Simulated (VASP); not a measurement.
# Settings for InSe: band structure

InSe, sheet, 4 atoms in the cell. RPBE; PAW potentials In_d, Se (PBE set). VASP 6.6.1.

Wanted: band energies at the path's corners within 0.006 eV; smallest gap over path and mesh within 0.003 eV.

What the run is for: bands; k points a path segment: 12; Route: KPOINTS_OPT.

Band energies at the path's corners: the two highest filled and two next bands alone, counted from the valence top.

POSCAR:
```
InSe
1.0
    4.0500000000      0.0000000000      0.0000000000
    6.0750000000      3.5074028853      0.0000000000
    0.0000000000      0.0000000000     21.0112800000
In Se
2 2
Direct
    0.0000000000      0.0000000000      0.4250645368
    0.0000000000      0.0000000000      0.5749354632
    0.0000000002      0.3333333332      0.3807478650
    0.0000000002      0.3333333332      0.6192521350
```

The series start from Plane-wave cutoff (eV): 280; k-point mesh: 9 × 9 × 1; Electronic threshold (eV): 1e-6; Precision mode (PREC): Accurate; Bands in all (NBANDS): 33; Aspherical gradient terms in the spheres (LASPH): yes. Each series keeps the choices made before it, and each single choice may use up half of a tolerance.

## Plane-wave cutoff (eV)

| Plane-wave cutoff (eV) | Band energies at the path's corners, largest deviation (eV) | Smallest gap over path and mesh (eV) | Time (s) |
|---|---|---|---|
| 190 | 0.0163 | 0.3810 | 213 |
| 240 | 0.0033 | 0.3894 | 292 |
| 280 | 0.0032 | 0.3902 | 427 |
| 310 | 0.0024 | 0.3910 | 425 |
| 380 | 0.0005 | 0.3924 | 762 |
| 480 (reference) | 0.0000 | 0.3927 | 1058 |

Chosen: 380, the loosest value from which every tighter one stays within half of the tolerance.

## k-point mesh

| k-point mesh | Band energies at the path's corners, largest deviation (eV) | Smallest gap over path and mesh (eV) |
|---|---|---|
| 4 × 4 × 1 | 0.0119 | 0.3953 |
| 5 × 5 × 1 | 0.0043 | 0.3937 |
| 6 × 6 × 1 | 0.0015 | 0.3928 |
| 7 × 7 × 1 | 0.0005 | 0.3926 |
| 9 × 9 × 1 | 0.0001 | 0.3924 |
| 11 × 11 × 1 | 0.0001 | 0.3925 |
| 13 × 13 × 1 (reference) | 0.0000 | 0.3925 |

Chosen: 6 × 6 × 1.

## All choices together

| Input | Band energies at the path's corners, largest deviation (eV) | Smallest gap over path and mesh (eV) |
|---|---|---|
| the program's defaults (naive) | 0.0082 | 0.3821 |
| chosen settings | 0.0016 | 0.3928 |
| reference settings throughout | 0.0000 | 0.3928 |

The chosen settings stay within the tolerance of the reference run, but the reference itself isn't shown to be converged in: k points a path segment, Electronic threshold (eV), Bands in all (NBANDS).

## The input

INCAR:
```
SYSTEM = InSe
  GGA = RP
  LDIPOL = .TRUE.
  IDIPOL = 3
  DIPOL = 0.5 0.5 0.500
  ISMEAR = 0
  SIGMA = 0.03
  LWAVE = .FALSE.
  LCHARG = .FALSE.
  NBANDS = 33
  PREC = Accurate
  LASPH = .TRUE.
  LREAL = .FALSE.
  ALGO = Normal
  EDIFF = 1E-6
  NELM = 120
  GGA_COMPAT = .FALSE.
  ENCUT = 380
  EFERMI = MIDGAP
  NELMDL = -8
```

KPOINTS:
```
Automatic mesh
0
Gamma
  6 6 1
  0 0 0
```

KPOINTS_OPT:
```
path GMKGALHA,LM,KH
12
line-mode
reciprocal
 0.0000000000  0.0000000000  0.0000000000  G
 0.5000000000  0.5000000000  0.0000000000  M

 0.5000000000  0.5000000000  0.0000000000  M
 0.3333333333  0.0000000000  0.0000000000  K

 0.3333333333  0.0000000000  0.0000000000  K
 0.0000000000  0.0000000000  0.0000000000  G

 0.0000000000  0.0000000000  0.0000000000  G
 0.0000000000  0.0000000000 -0.5000000000  A

 0.0000000000  0.0000000000 -0.5000000000  A
 0.5000000000  0.5000000000 -0.5000000000  L

 0.5000000000  0.5000000000 -0.5000000000  L
 0.3333333333  0.0000000000 -0.5000000000  H

 0.3333333333  0.0000000000 -0.5000000000  H
 0.0000000000  0.0000000000 -0.5000000000  A

 0.5000000000  0.5000000000 -0.5000000000  L
 0.5000000000  0.5000000000  0.0000000000  M

 0.3333333333  0.0000000000  0.0000000000  K
 0.3333333333  0.0000000000 -0.5000000000  H
```

Commands:
```
cat potpaw_PBE.64/In_d/POTCAR potpaw_PBE.64/Se/POTCAR > POTCAR
mpirun -np 1 vasp_std > vasp.out
```

Limits: RPBE gaps are mostly well below measured ones; the sheet's bonds weren't relaxed; path segments along the third axis mean nothing for it; 12 points a segment give these numbers, but are too few to draw the bands.

The chosen input took VASP 6.6.1 762 s on 1 core (Intel Xeon Platinum 8375C @ 2.90GHz (Ice Lake)), a shared host.

## An input that fails: tetrahedra on too few k points

VASP's message: IBZKPT: tetrahedron method fails for NKPT<4. NKPT = 1.

k mesh: 9 × 9 × 1 becomes 1 × 1 × 1.

Changes against the starting input:
```
- ISMEAR = 0
- NELM = 120
+ ISMEAR = -5
+ NELM = 50
```
